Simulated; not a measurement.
The elements of this relaxed trial crystal are hidden behind letters.

```
lattice vectors (Å)
   4.4940    0.0000    0.0000
  -2.2470    3.8919    0.0000
   0.0000    0.0000   14.9889
fractional positions
X 0.0000 0.0000 0.9971
Z 0.6667 0.3333 0.2332
Z 0.6667 0.3333 0.7596
Z 0.0000 0.0000 0.4967
Q 0.6667 0.3333 0.0432
Q 0.6667 0.3333 0.5706
Q 0.0000 0.0000 0.3076
Q 0.0000 0.0000 0.8338
```

Theory: DFT PBE, scalar-relativistic, plane waves, PAW. Plane waves to 420 eV, a 6×6×2 mesh through Γ for the 8-atom cell and 0.02 eV Gaussian smearing; no spin polarisation.

```
Space group                              : P3m1 (No. 156)
Conventional cell                        : a = 4.494 Å, c = 14.989 Å
Volume per atom                          : 32.77 Å³
Density                                  : 5.43 g/cm³
Energy over the elements                 : −0.358 eV/atom
Gap on the 6×6×2 mesh of the 8-atom cell : 0.89 eV
```

Energies are uncorrected and count from the elements' standard states at the same level.

**Question.** X is an s-block element of period 2, Z is a d-block element of period 5 and Q is a p-block element of period 5. Which elements are they?

**Answer.** X = Be, Z = Cd, Q = Te, so the formula is BeCd3Te4. Density times volume gives a mean mass of 5.43 × 32.77/1.6605 = 107.2 u per atom, and this set has 107.1 u. Be has 1 Te at 2.45 Å and 3 Te at 2.68 Å; Cd on its first site is surrounded by 4 Te at 2.82–2.85 Å; Te on its first site is surrounded by 3 Be at 2.68 Å and 1 Cd at 2.85 Å; 5 more sites not described. Other sets within the hints have nearly the same mass, so mass alone doesn't settle it; this one was computed.

Spin–orbit coupling, which can matter for Te, is left out. Kohn–Sham gaps at this level usually fall short of measured ones. The missing spin–orbit coupling can work the other way here. Symmetry constrained the relaxation, so the result can be a saddle point. Another cell of the same search, in Pmn2_1, lies 61 meV/atom lower, so this cell isn't the stable form at this level.

Run times: 3 of the runs behind this (PBE cell relaxation; inputs of 8 to 16 atoms) took 2.1 to 2.9 min of wall time each, on 1 to 4 threads of Intel Xeon Platinum 8259CL (Skylake/Cascade Lake). Launch command of the longest: `dft run input.yaml --threads 1 --pin off --max-ram 2560MiB --backend cpu --events-out ev --progress --plain --runs-dir out`. The hosts were shared with other jobs. The program was a development build.
